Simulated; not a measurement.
All numbers below come from an electronic-structure code, DFT PBE, scalar-relativistic, plane waves, PAW. All cells share a 420 eV cutoff and Γ-centred k meshes spaced about 0.3 Å⁻¹ or finer (0.25 for metals, 2π included). No spin polarisation.

Relaxed forms of HfIn4SiO6:

Cell 1.

```
CELL_PARAMETERS angstrom
2.41414 -8.12134 0.00000
2.41414 8.12134 0.00000
-0.99608 0.00000 4.72930
ATOMIC_POSITIONS crystal
Hf 0.00000 0.00000 0.00000
In 0.66331 0.33669 0.00000
In 0.16209 0.83791 0.50000
In 0.33669 0.66331 0.00000
In 0.83791 0.16209 0.50000
Si 0.50000 0.50000 0.50000
O 0.73030 0.73030 0.27048
O 0.26970 0.26970 0.72952
O 0.19567 0.35702 0.27610
O 0.64298 0.80433 0.72390
O 0.80433 0.64298 0.72390
O 0.35702 0.19567 0.27610
```

Cell 2.

```
CELL_PARAMETERS angstrom
5.69869 0.00000 0.00000
-0.70100 6.10862 0.00000
-2.71996 -1.39791 6.63735
ATOMIC_POSITIONS crystal
Hf 0.11793 0.01556 0.13292
In 0.38842 0.99901 0.72891
In 0.75865 0.00842 0.49586
In 0.23461 0.48841 0.53300
In 0.59649 0.48211 0.20528
Si 0.86778 0.44029 0.85544
O 0.55316 0.38738 0.79290
O 0.93454 0.38483 0.65596
O 0.98414 0.26218 0.00347
O 0.99083 0.69806 0.98452
O 0.08665 0.06493 0.39374
O 0.48680 0.10883 0.21799
```

Question: How do gap and energy differ between these forms?

Answer: Gaps on the mesh: 0.86 eV for cell 2, none for cell 1. Lowest in energy is cell 2; cell 1 lies 28 meV/atom higher. The lowest form also has the widest gap. Counting O atoms around Hf, In and Si (those within 1.25 times the shortest such distance or 1.15 times the sum of covalent radii; a plus sign parts nearer from farther groups; a slash parts the counts of unlike sites): cell 1 (C2/m, 15.5 Å³/atom) has Hf 6, In 2, Si 2+4; cell 2 (P1, 19.3 Å³/atom) has Hf 4, In 1+1/2/2+1/3, Si 4.

Gaps are read on each cell's k mesh and can be smaller between its points; Kohn–Sham gaps at this level usually fall short of measured ones, and a small gap can close altogether. No dispersion correction is applied, so the spacing and binding between layers, chains or molecules are poorly described (C2/m), and this can change margins and order among such cells. Spin–orbit coupling, which can matter for Hf, is left out. The zero gap of C2/m may come from the functional, which often closes small gaps, or the cell may be a true semimetal. With atoms moved at random, cell 1 and cell 2 came back. Some types were kept out of the candidates beforehand, so the set may lack a known form.

Wall time of the runs, where recorded: PBE cell relaxation (2 runs, 12 atoms), 86 s to 3.9 min each on 3 to 5 threads; PBE phonon run, 11 min on 12 threads. They ran on Intel Xeon Platinum 8488C (Sapphire Rapids). Launch command of the longest: `dft run input.yaml --threads 12 --pin off --max-ram 43008MiB --backend cpu --events-out ev --progress --plain --runs-dir out`. This isn't a like-for-like benchmark. The hosts were shared, and the program was a development build.
